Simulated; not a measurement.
Structure relaxation of BeBi2

Computed with DFT PBE, scalar-relativistic, plane waves, PAW. Cutoff 420 eV, Γ-centred k mesh, Gaussian smearing, no spin polarisation in the final step.

This is the end of a relaxation of cell and atoms.

```
Be Bi
1.0
     4.01990    0.00000    0.00000
    -2.00995    3.48134    0.00000
     0.00000    0.00000    5.39837
Be Bi
1 2
Direct
  0.00000 0.00000 0.00000
  0.33333 0.66667 0.24947
  0.66667 0.33333 0.75053
```

Energies over the elements count from the elements' standard structures at the same level, with no empirical corrections.

(1) What space group does it have?

(2) What is its formation energy per atom?

(3) Is it a metal?

Answers

(1) P-3m1 (No. 164). Conventional cell: a = 4.020 Å, c = 5.398 Å. Be has 6 Bi at 2.68 Å; around Bi lie 3 Be at 2.68 Å.

(2) 0.32 eV/atom.

(3) Yes, bands cross the Fermi level on the 12×12×10 mesh.

The final run used a 12×12×10 mesh on its 3-atom cell and 0.10 eV smearing. The k mesh leaves about 4 meV/atom of noise in metals. Spin–orbit coupling is left out. The cell came from a trial start, so BeBi2 may not exist in this structure.

Cost: 3 runs of about 3 core-minutes in all, on Arm Neoverse V2 (shared hosts).